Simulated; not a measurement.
LuSe in the CsCl-type structure

Computed with an electronic-structure code (plane waves, PAW, 420 eV cutoff): PBE, scalar-relativistic, no spin polarisation, 10×10×10 k-mesh, Gaussian smearing of 0.05 eV; PAW files: the program's generated set soft_2.

```
Lu Se
1.0
     3.48933    0.00000    0.00000
     0.00000    3.48933    0.00000
     0.00000    0.00000    3.48933
Lu Se
1 1
Direct
  0.00000 0.00000 0.00000
  0.50000 0.50000 0.50000
```

The start was a prototype's sites filled with these elements. The Crystallography Open Database lists the compound in space group Fm-3m (rock salt), so this is a trial structure.

The cell has space group Pm-3m (read at 0.01 Å). In it the stress is -0.05, -0.05, -0.05, 0.00, 0.00, 0.00 GPa and the largest force component 0.000 eV/Å. Each change below starts from this cell, without further relaxation. Stress is in GPa, positive in compression, in the order xx, yy, zz, yz, xz, xy; energies are counted from the cell above and are free energies with the smearing's entropy, which match forces and stress in a metal.

Q: What happens when atom 2 (Se) is moved by 0.12 Å along z?

A: The energy changes by 18.4 meV per cell, and the force on it along the shift is -0.304 eV/Å (−F/u = 2.53 eV/Å²). Stress: 0.38, 0.38, 0.19, 0.00, 0.00, 0.00.
```
atom  Fx (eV/Å)     Fy      Fz
 Lu1      0.000  0.000   0.304
 Se2      0.000  0.000  -0.304
```
In a harmonic crystal the energy would rise by −½F·u = ½ × 2.53 × 0.12² eV = 18.2 meV, which matches.

Q: What happens when atom 2 (Se) is moved by 0.12 Å along y?

A: The energy changes by 18.4 meV per cell, and the force on it along the shift is -0.304 eV/Å (−F/u = 2.53 eV/Å²). Stress: 0.38, 0.19, 0.38, 0.00, 0.00, 0.00.
```
atom  Fx (eV/Å)      Fy     Fz
 Lu1      0.000   0.304  0.000
 Se2      0.000  -0.304  0.000
```
In a harmonic crystal the energy would rise by −½F·u = ½ × 2.53 × 0.12² eV = 18.2 meV, which matches.

Q: A single strain component, atoms carried along, gave the stress -0.05, -0.05, -0.05, 0.00, 0.00, 0.17. Which component, and about how large?

A: An engineering strain of -1 % in xy; the energy changes by 0.2 meV per cell.

Q: A single strain component, atoms carried along, gave the stress -0.03, -0.03, -0.02, 0.00, 0.00, -0.37. Which component, and about how large?

A: An engineering strain of 2 % in xy; the energy changes by 0.9 meV per cell.

Q: All atoms and the cell are disturbed at random:
```xyz
2
Lattice="3.4803 -0.0323 -0.0123 -0.0323 3.4249 0.0303 -0.0123 0.0303 3.5431" Properties=species:S:1:pos:R:3 pbc="T T T"
Lu   -0.0528    0.0300    0.1591
Se    1.7707    1.6814    1.6214
```
Give the energy change, the stress and the forces.

A: 154.4 meV per cell; stress 4.02, 6.09, 0.68, 0.79, -2.26, 0.45 GPa.
```tsv
atom	Fx (eV/Å)	Fy	Fz
Lu1	0.356	-0.071	-0.798
Se2	-0.355	0.071	0.798
```

Q: All atoms and the cell are disturbed at random:
```xyz
2
Lattice="3.4997 -0.0234 -0.0141 -0.0234 3.4523 -0.0056 -0.0141 -0.0056 3.4462" Properties=species:S:1:pos:R:3 pbc="T T T"
Lu   -0.0050   -0.0324   -0.0021
Se    1.7361    1.7441    1.7154
```
Give the energy change, the stress and the forces.

A: 13.5 meV per cell; stress 0.71, 2.25, 2.57, 0.10, 0.18, 0.35 GPa.
```tsv
atom	Fx (eV/Å)	Fy	Fz
Lu1	0.051	0.190	0.020
Se2	-0.051	-0.190	-0.020
```

Scalar-relativistic only: spin–orbit splittings of the heavy atoms' levels are missing. The cell is a metal with an odd number of electrons, and spin polarisation wasn't tried.

Cost: 7 timed runs behind this (PBE single point; inputs of 2 atoms) needed 7.6 to 36 s of wall time each (median 12 s), on 2 threads of Arm Neoverse V1. Launch command: `dft run input.yaml --threads 2 --pin off --max-ram 2662MiB --backend cpu --events-out ev --progress --plain --runs-dir out`. The hosts were shared, so the times are rough. The program was a development build.
